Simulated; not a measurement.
These are results of DFT PBE, scalar-relativistic, plane waves, PAW, and for the lanthanide a 4f-in-core norm-conserving potential, not measurements. Settings: cutoff 770 eV, Γ-centred meshes spaced at most about 0.3 Å⁻¹, and about 0.25 Å⁻¹ or finer for metals (2π included), Gaussian smearing. No spin polarisation in the final relaxations.

All energies are static (0 K, no zero-point motion).

Two relaxed structures of ErTl3Br:

A.

```xyz
5
Lattice="6.0663 0.0000 0.0000 0.0000 6.0663 0.0000 0.0000 0.0000 6.0663" Properties=species:S:1:pos:R:3 pbc="T T T"
Er    0.0000    0.0000    0.0000
Tl    3.0332    0.0000    0.0000
Tl    0.0000    0.0000    3.0332
Tl    0.0000    3.0332    0.0000
Br    3.0332    3.0332    3.0332
```

B.

```xyz
5
Lattice="4.2357 0.0000 0.0000 0.0000 4.2357 0.0000 0.0000 0.0000 9.5175" Properties=species:S:1:pos:R:3 pbc="T T T"
Er    0.0000    0.0000    0.0000
Tl    2.1179    2.1179    1.6170
Tl    2.1179    2.1179    7.9005
Tl    2.1179    2.1179    4.7587
Br    0.0000    0.0000    4.7587
```

Question: Which would you expect to be lower, and how large is the difference?

Answer: B is lower, by 0.39 eV/atom. A has space group Pm-3m (No. 221), 44.6 Å³/atom and no gap on its mesh; B has space group P4/mmm (No. 123), 34.2 Å³/atom and no gap. Counting Er or Tl atoms around Br (for each partner element, those within 1.25 times its shortest distance or 1.15 times the sum of covalent radii, where it is the nearest in units of that sum or under 1.3; the shortest distance is added where it exceeds 1.18 times the sum of covalent radii), A has Br 12 from 4.3 Å and B has Br 4. The denser one is the lower, and pressure would at first widen the difference. In A, Er is surrounded by 6 Tl at 3.03 Å; Tl has 2 Er at 3.03 Å, 4 Br at 4.29 Å and 8 Tl at 4.29 Å; Br is surrounded by 12 Tl at 4.29 Å (long against covalent radii, as for large ions). In B, Er is surrounded by 8 Tl at 3.40 Å; Tl on a site of symmetry 4mm has 2 Tl at 3.14–3.23 Å and 4 Er at 3.40 Å; Br has 4 Tl at 3.00 Å; 1 more site not described. Both come from invented guesses.

These runs have no spin–orbit coupling, which can matter for Tl. A magnetic state wasn't ruled out in cells without spin, among them Pm-3m, P4/mmm. Cells relaxed within their symmetry can be saddle points.

The lanthanide is trivalent by construction, without f bands, f moments or other valences.

Cost: of two of the runs behind this (PBE cell relaxation; inputs of 5 atoms), the shorter took 78 s of wall time and the longer 8.4 min, on one thread of Intel Xeon at 2.7 GHz. Launch command: `dft run input.yaml --threads 1 --pin off --max-ram 2560MiB --backend cpu --events-out ev --progress --plain --runs-dir out`. The hosts were shared, and the program was a development build.
